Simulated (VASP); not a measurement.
# Ta (C2/m) in VASP: notebook

The runs below take Ta through relaxation of cell and atoms, single point, with PBE.

Program: VASP 6.6.1. These are calculated values, not measurements. Logs are shortened: lines on timing, memory, paths and dates and some standing lists are left out, and cuts for length are marked.

## Step 1: The structure

The structure is monoclinic, space group C2/m (No. 12). Conventional cell: a = 7.248 Å, b = 4.059 Å, c = 3.389 Å, α = 90.00°, β = 91.89°, γ = 90.00°. Ta (site symmetry m) has 6 Ta at 2.56 to 2.78 Å as nearest neighbours. Ta (site symmetry 2/m) has 6 Ta at 2.56 to 2.66 Å as nearest neighbours.

The cell was built by a generator and needn't be a form met in nature.

## Step 2: Relaxation of cell and atoms, PBE

INCAR reads:

```
  ALGO = Fast
  EDIFF = 1E-6
  EDIFFG = -0.04
  ENCUT = 600
  GGA = PE
  IBRION = 2
  ISIF = 3
  ISMEAR = 0
  LASPH = T
  LCHARG = F
  LREAL = F
  LWAVE = F
  NELM = 100
  NSW = 90
  PREC = Accurate
  SIGMA = 0.1
```

KPOINTS reads:

```
k-points
0
Gamma
  6 6 6
```

POSCAR reads:

```
Ta
1.0
    3.6239181853     -2.0294831962      0.0000000000
    3.6239181853      2.0294831962      0.0000000000
   -0.1116506760      0.0000000000      3.3870509980
Ta
3
Direct
    0.6760000000      0.6760000000      0.6750000000
    0.3240000000      0.3240000000      0.3250000000
    0.0000000000      0.0000000000      0.0000000000
```

Potentials or basis: VASP PAW PBE potentials, release 64 (Ta_pv).

On the command line:

```
cat potpaw_PBE.64/Ta_pv/POTCAR > POTCAR
mpirun -np 1 vasp_std > vasp.out
```

OUTCAR:

```text
EDIFF = 1E-6
   EDIFFG = -0.04
   ENCUT = 600
   GGA = PE
   IBRION = 2
   ISIF = 3
   ISMEAR = 0
   LASPH = T
   LREAL = F
   NELM = 100
   NSW = 90
   PREC = Accurate

 ion  position               nearest neighbor table
   1  0.676  0.676  0.675-   3 2.56   2 2.60   2 2.60   3 2.66   3 2.66   2 2.78   2 3.16   2 3.16
                             3 3.28   3 3.28   3 3.33   2 3.43
   2  0.324  0.324  0.325-   3 2.56   1 2.60   1 2.60   3 2.66   3 2.66   1 2.78   1 3.16   1 3.16
                             3 3.28   3 3.28   3 3.33   1 3.43
   3  0.000  0.000  0.000-   1 2.56   2 2.56   1 2.66   1 2.66   2 2.66   2 2.66   1 3.28   2 3.28
                             1 3.28   2 3.28   1 3.33   2 3.33

  LATTYP: Found a base centered monoclinic cell.
 ALAT       =     7.2478363706
 B/A-ratio  =     0.5600245625
 C/A-ratio  =     0.4675727418
 COS(beta)  =    -0.0329460833

  Lattice vectors:

 A1 = (   3.6239181853,  -2.0294831962,   0.0000000000)
 A2 = (   3.6239181853,   2.0294831962,   0.0000000000)
 A3 = (  -0.1116506760,   0.0000000000,   3.3870509980)

Analysis of symmetry for initial positions (statically):
=====================================================================
 Subroutine PRICEL returns:
 Original cell was already a primitive cell.

 Routine SETGRP: Setting up the symmetry group for a
 base centered monoclinic supercell.

 Subroutine GETGRP returns: Found  4 space group operations
 (whereof  4 operations were pure point group operations)
 out of a pool of  4 trial point group operations.

The static configuration has the point symmetry C_2h.

Analysis of symmetry for dynamics (positions and initial velocities):
=====================================================================
 Subroutine PRICEL returns:
 Original cell was already a primitive cell.

 Routine SETGRP: Setting up the symmetry group for a
 base centered monoclinic supercell.

 Subroutine GETGRP returns: Found  4 space group operations
 (whereof  4 operations were pure point group operations)
 out of a pool of  4 trial point group operations.

The dynamic configuration has the point symmetry C_2h.

 Subroutine INISYM returns: Found  4 space group operations
 (whereof  4 operations are pure point group operations),
 and found     1 'primitive' translations

----------------------------------------------------------------------------------------

                                     Primitive cell

  volume of cell :      49.8214

  direct lattice vectors                    reciprocal lattice vectors
     3.623918185 -2.029483196  0.000000000     0.137972210 -0.246368140  0.004548113
     3.623918185  2.029483196  0.000000000     0.137972210  0.246368140  0.004548113
    -0.111650676  0.000000000  3.387050998     0.000000000  0.000000000  0.295242085

  length of vectors
     4.153502746  4.153502746  3.388890724     0.282407996  0.282407996  0.295242085

  position of ions in fractional coordinates (direct lattice)
     0.676000000  0.676000000  0.675000000
     0.324000000  0.324000000  0.325000000
     0.000000000  0.000000000  0.000000000

  ion indices of the primitive-cell ions
   primitive index   ion index
                 1           1
                 2           2
                 3           3

----------------------------------------------------------------------------------------

 KPOINTS: k-points

Automatic generation of k-mesh.
 Grid dimensions read from file:
 generate k-points for:    6    6    6

 Generating k-lattice:

  Cartesian coordinates                     Fractional coordinates (reciprocal lattice)
     0.022995368 -0.041061357  0.000758019     0.166666667 -0.000000000  0.000000000
     0.022995368  0.041061357  0.000758019    -0.000000000  0.166666667  0.000000000
     0.000000000  0.000000000  0.049207014     0.000000000  0.000000000  0.166666667

  Length of vectors
     0.047067999  0.047067999  0.049207014

  Shift w.r.t. Gamma in fractional coordinates (k-lattice)
     0.000000000  0.000000000  0.000000000

 Subroutine IBZKPT returns following result:
 ===========================================

 Found     68 irreducible k-points:

 Following reciprocal coordinates:
            Coordinates               Weight
  0.000000  0.000000  0.000000      1.000000
  0.166667  0.000000 -0.000000      4.000000
  0.333333  0.000000 -0.000000      4.000000
  0.500000  0.000000  0.000000      2.000000
  0.166667  0.166667 -0.000000      2.000000
  0.333333  0.166667 -0.000000      4.000000
[... 16 lines left out ...]
 -0.333333  0.166667  0.166667      4.000000
 -0.166667  0.166667  0.166667      4.000000
 [... further k-points ...]
   k-points           NKPTS =     68   k-points in BZ     NKDIM =     68   number of bands    NBANDS=     20
   number of dos      NEDOS =    301   number of ions     NIONS =      3
   total plane-waves  NPLWV =  36288
   dimension x,y,z NGX =    36 NGY =   36 NGZ =   28
   dimension x,y,z NGXF=    72 NGYF=   72 NGZF=   56
   ions per type =               3
   NGX,Y,Z   is equivalent  to a cutoff of  14.41, 14.41, 13.74 a.u.
   NGXF,Y,Z  is equivalent  to a cutoff of  28.82, 28.82, 27.47 a.u.
 SYSTEM =  unknown system
   PREC   = accura    normal or accurate (medium, high low for compatibility)
   ISTART =      0    job   : 0-new  1-cont  2-samecut
   ICHARG =      2    charge: 1-file 2-atom 10-const
   ISPIN  =      1    spin polarized calculation?
   LNONCOLLINEAR =      F non collinear calculations
   LSORBIT =      F    spin-orbit coupling
   LASPH  =      T    aspherical Exc in radial PAW
   ENCUT  =  600.0 eV  44.10 Ry    6.64 a.u.   8.30  8.30  6.77*2*pi/ulx,y,z
   NELM   =    100;   NELMIN=  2; NELMDL= -5     # of ELM steps
   EDIFF  = 0.1E-05   stopping-criterion for ELM
   LREAL  =      F    real-space projection
   EDIFFG = -.4E-01   stopping-criterion for IOM
   NSW    =     90    number of steps for IOM
   IBRION =      2    ionic relax: 0-MD 1-quasi-New 2-CG
   NFREE  =      1    steps in history (QN), initial steepest desc. (CG)
   ISIF   =      3    stress and relaxation
   ISYM   =      2    0-nonsym 1-usesym 2-fastsym
   POTIM  = 0.5000    time-step for ionic-motion
   TEBEG  =    0.0;   TEEND  =   0.0 temperature during run
   PSTRESS=    0.0 pullay stress
   NELECT =      33.0000    total number of electrons
   NUPDOWN=      -1.0000    fix difference up-down
   EMIN   =  10.00;   EMAX   =-10.00  energy-range for DOS
   EFERMI =   0.00;   METHOD = LEGACY
   ISMEAR =     0;   SIGMA  =   0.10  broadening in eV -4-tet -1-fermi 0-gaus
   EFERMI_NEDOS =   21; number of points for ismear=-14 and -15
   IALGO  =     68    algorithm
   IMIX   =      4    mixing-type and parameters
     AMIX     =   0.40;   BMIX     =  1.00
     AMIX_MAG =   1.60;   BMIX_MAG =  1.00
  volume/ion in A,a.u.               =      16.61       112.07
  Fermi-wavevector in a.u.,A,eV,Ry     =   1.427056  2.696744 27.708105  2.036488
  Thomas-Fermi vector in A             =   2.547266
   LORBIT       =      0    0 simple, 1 ext, 2 COOP (PROOUT), +10 PAW based schemes
   GGA     = PE    functional components
   LHFCALC =     F    Hartree Fock is set to
   AEXX    =    0.0000 exact exchange contribution
   IVDW    =     0    specifies the selected vdW correction
   LEPSILON=     F    determine dielectric tensor
   LRPA    =     F    only Hartree local field effects (RPA)
 conjugate gradient relaxation of ions
 non-spin polarized calculation
 RMM-DIIS sequential band-by-band and
 Gauss-broadening in eV      SIGMA  =   0.10
  energy-cutoff  :      600.00
  volume of cell :       49.82
 maximum number of plane-waves:      1677
 NGX is ok and might be reduce to    36
   NGX = 17   NGY = 17   NGZ = 13

--------------------------------------- Ionic step        1  -------------------------------------------

 number of electron      33.0000000 magnetization

 Free energy of the ion-electron system (eV)
  ---------------------------------------------------
  ext. energy  EPLUGINS =         0.00000000
  ---------------------------------------------------
  free energy    TOTEN  =       -33.65441491 eV

  energy without entropy =      -33.64489099  energy(sigma->0) =      -33.64965295

------------------------ aborting loop because EDIFF is reached ----------------------------------------

  FORCE on cell =-STRESS in cart. coord.  units (eV):
  Direction    XX          YY          ZZ          XY          YZ          ZX
  --------------------------------------------------------------------------------------
  -------------------------------------------------------------------------------------
  Total       15.0827414     14.4925211      0.2949171      0.0000000      0.0000000      0.4684279
  in kB      485.0374734    466.0569054      9.4840754      0.0000000      0.0000000     15.0639128
  external PRESSURE =     320.1928181 kB  Pullay stress =       0.0000000 kB
[... 22 lines left out ...]
  energy  without entropy=      -33.6448909854  energy(sigma->0) =      -33.64965295

--------------------------------------- Ionic step        2  -------------------------------------------

 number of electron      33.0000001 magnetization

 E-fermi :   3.0254     XC(G=0): -10.9235

 val. band max:        3.0211638077   @ k =  -0.3333   0.5000   0.1667
 cond. band min:       3.0267670720   @ k =  -0.3333   0.3333   0.0000
 fundamental gap:      0.0056032643
 Fermi energy:         3.0254243524

 k-point     1 :       0.0000    0.0000    0.0000
  band No.  band energies     occupation
      1     -31.6087      2.00000
      2     -31.5922      2.00000
      3     -31.5871      2.00000
      4     -31.5686      2.00000
      5     -31.5256      2.00000
      6     -31.5000      2.00000
[... 12 lines left out ...]
     19       5.5314      0.00000
[... 513 lines left out ...]
      4     -31.5449      2.00000
      5     -31.5117      2.00000
      6     -31.4648      2.00000
[... 12 lines left out ...]
     19       4.3571      0.00000
     20       4.7171      0.00000

 [... further k-points ...]

------------------------ aborting loop because EDIFF is reached ----------------------------------------

  FORCE on cell =-STRESS in cart. coord.  units (eV):
  Direction    XX          YY          ZZ          XY          YZ          ZX
  --------------------------------------------------------------------------------------
  -------------------------------------------------------------------------------------
  Total      -15.5602690    -15.4971296    -16.6864131      0.0000000      0.0000000      0.1529545
  in kB     -325.0751377   -323.7560701   -348.6018179      0.0000000      0.0000000      3.1954281
  external PRESSURE =    -332.4776752 kB  Pullay stress =       0.0000000 kB
[... 55 lines left out ...]
  FREE ENERGIE OF THE ION-ELECTRON SYSTEM (eV)
  ---------------------------------------------------
  free  energy   TOTEN  =       -34.7597654740 eV

  energy  without entropy=      -34.7384596808  energy(sigma->0) =      -34.74911258

[... ionic steps 4 to 13 ...]

--------------------------------------- Ionic step       14  -------------------------------------------

 number of electron      32.9999997 magnetization

------------------------ aborting loop because EDIFF is reached ----------------------------------------

  FORCE on cell =-STRESS in cart. coord.  units (eV):
  Direction    XX          YY          ZZ          XY          YZ          ZX
  --------------------------------------------------------------------------------------
  -------------------------------------------------------------------------------------
  Total        0.0571614      0.1302882     -0.0219591      0.0000000      0.0000000      0.0106999
  in kB        1.6648035      3.7945956     -0.6395498      0.0000000      0.0000000      0.3116318
  external PRESSURE =       1.6066164 kB  Pullay stress =       0.0000000 kB
[... 59 lines left out ...]
  energy  without entropy=      -35.3812742591  energy(sigma->0) =      -35.39203387

--------------------------------------- Ionic step       16  -------------------------------------------

 number of electron      32.9999997 magnetization

 Free energy of the ion-electron system (eV)
  ---------------------------------------------------
  ext. energy  EPLUGINS =         0.00000000
  ---------------------------------------------------
  free energy    TOTEN  =       -35.40306199 eV

  energy without entropy =      -35.38125070  energy(sigma->0) =      -35.39215635

 E-fermi :   5.3077     XC(G=0): -12.5273

 val. band max:        5.3046763160   @ k =  -0.3333  -0.0000   0.3333
 cond. band min:       5.3087967071   @ k =  -0.3333   0.5000   0.3333
 fundamental gap:      0.0041203911
 Fermi energy:         5.3076752816

 k-point     1 :       0.0000    0.0000    0.0000
  band No.  band energies     occupation
      1     -28.5940      2.00000
      2     -28.5935      2.00000
      3     -28.5862      2.00000
      4     -28.5848      2.00000
      5     -27.9675      2.00000
      6     -27.9576      2.00000
[... 12 lines left out ...]
     19       6.2534      0.00000
[... 513 lines left out ...]
      4     -28.2468      2.00000
      5     -28.2329      2.00000
      6     -28.0840      2.00000
[... 12 lines left out ...]
     19       7.4073      0.00000
     20       7.6611      0.00000

 [... further k-points ...]

------------------------ aborting loop because EDIFF is reached ----------------------------------------

  FORCE on cell =-STRESS in cart. coord.  units (eV):
  Direction    XX          YY          ZZ          XY          YZ          ZX
  --------------------------------------------------------------------------------------
  -------------------------------------------------------------------------------------
  Total        0.0547850      0.0843199     -0.0203029      0.0000000      0.0000000      0.0251531
  in kB        1.5949413      2.4547840     -0.5910741      0.0000000      0.0000000      0.7322747
  external PRESSURE =       1.1528837 kB  Pullay stress =       0.0000000 kB
[... 18 lines left out ...]
  FREE ENERGIE OF THE ION-ELECTRON SYSTEM (eV)
  ---------------------------------------------------
  free  energy   TOTEN  =       -35.4030619928 eV

  energy  without entropy=      -35.3812506979  energy(sigma->0) =      -35.39215635

 reached required accuracy - stopping structural energy minimisation
```

Wall time 24 min (1 thread of AMD EPYC 7R43 (Zen 3), shared host); peak memory 0.2 GiB.

Results:

```
Free energy                            : -35.4031 eV
Relaxed volume                         : 18.34 Å³/atom
Relaxed cell                           : a = 4.723 Å, b = 4.723 Å, c = 2.876 Å, α = 90.93°, β = 90.93°, γ = 59.08°
Space group after relaxing (to 0.05 Å) : I4/mmm (No. 139)
Energy gained by relaxing              : 582.9 meV/atom
Ionic steps                            : 16
Pressure after relaxing                : 0.1 GPa
Largest force after relaxing           : 0.020 eV/Å
Band gap on the k mesh                 : none (metal or under the smearing width)
```

Forces in eV/Å, atoms in the order of the input:
```
Ta   0.002  0.000 -0.020
Ta  -0.002  0.000  0.020
Ta   0.000  0.000  0.000
```

The path:
| step | energy change (eV) | largest force (eV/Å) | pressure (GPa) | volume (Å³) |
| --- | --- | --- | --- | --- |
| 1 | 0.0000 | 1.3915 | 32.02 | 49.82 |
| 2 | 1.3130 | 0.0213 | -33.25 | 76.69 |
| 3 | -1.1054 | 0.2590 | -9.50 | 59.27 |
| 4 | -1.1183 | 0.3072 | -7.04 | 58.40 |
| 5 | -1.6200 | 0.1116 | 0.45 | 55.12 |
| 6 | -1.6924 | 0.1224 | 8.02 | 53.03 |
| 7 | -1.6985 | 0.1434 | 6.41 | 53.43 |
| 8 | -1.6583 | 0.0576 | -6.84 | 57.12 |
| 9 | -1.7462 | 0.0607 | 0.24 | 54.96 |
| 10 | -1.7463 | 0.0629 | 0.38 | 54.92 |
| 11 | -1.7463 | 0.0647 | 0.51 | 54.89 |
| 12 | -1.7479 | 0.0524 | -0.19 | 55.11 |
| 13 | -1.7479 | 0.0536 | -0.15 | 55.10 |
| 14 | -1.7483 | 0.0364 | 0.16 | 55.01 |
| 15 | -1.7484 | 0.0288 | 0.31 | 54.97 |
| 16 | -1.7486 | 0.0205 | 0.12 | 55.03 |

Final structure:
```xyz
3
Lattice="4.1091 -2.3288 0.0445 4.1091 2.3288 0.0445 -0.0848 0.0000 2.8746" Properties=species:S:1:pos:R:3 pbc="T T T"
Ta    5.4220    0.0000    1.9815
Ta    2.7115    0.0000    0.9821
Ta   -0.0848    0.0000    2.8746
```

Spin-orbit coupling is left out, which matters for the levels of Ta.

## Step 3: Single point, PBE

INCAR reads:

```
SYSTEM = Ta
ALGO = Fast
EDIFF = 1E-6
ENCUT = 520
GGA = PE
ISIF = 2
ISMEAR = 0
LASPH = .TRUE.
LCHARG = .TRUE.
LELF = .TRUE.
LREAL = .FALSE.
LVHAR = .TRUE.
LWAVE = .FALSE.
NBANDS = 24
NELM = 100
PREC = Accurate
SIGMA = 0.1
```

KPOINTS reads:

```
k-points
0
G
  6 6 6
  0 0 0
```

POSCAR is that of step 2.

Potentials or basis: VASP PAW PBE potentials, release 64 (Ta_pv).

On the command line:

```
cat potpaw_PBE.64/Ta_pv/POTCAR > POTCAR
mpirun -np 1 vasp_std > vasp.out
```

It took 2.1 min on 1 thread of AMD EPYC 7R43 (Zen 3), shared host; peak memory 0.17 GiB.

The run converged. Its results:

```yaml
Free_energy: -33.6533 eV
Pressure: 32.0 GPa
Largest_force: 1.390 eV/Å
Band_gap_on_the_k_mesh: none (metal or under the smearing width)
```

Forces on the atoms (eV/Å):
```
Ta  -1.376  0.000 -0.199
Ta   1.376  0.000  0.199
Ta   0.000  0.000  0.000
```

Stress tensor (GPa, compression positive):
```
48.51  0.00  1.51
 0.00 46.61  0.00
 1.51  0.00  0.96
```

Levels at points of the mesh, in eV from the Fermi level:
```tsv
k point	band 15	band 16	band 17	band 18	band 19	band 20
(0.00, 0.00, 0.00)	-1.36	-1.09	-1.04	-0.94	3.74	3.97
(0.50, 0.00, 0.00)	-0.62	-0.39	-0.21	0.68	1.04	3.44
(0.50, 0.50, 0.00)	-0.89	-0.35	-0.02	0.74	0.95	3.98
(0.00, 0.00, 0.50)	-1.50	-1.46	-1.32	1.89	5.54	5.83
(0.50, 0.00, 0.50)	-1.28	-0.53	-0.50	0.66	3.78	3.81
(0.50, 0.50, 0.50)	-1.12	-1.07	-0.42	0.93	3.57	3.84
```

Caveat: the pressure on the cell as given is tens of GPa; forces of over 1 eV/Å show positions far from the minimum, so gaps and moduli don't describe the material at rest. Spin-orbit coupling is left out, which matters for the levels of Ta.
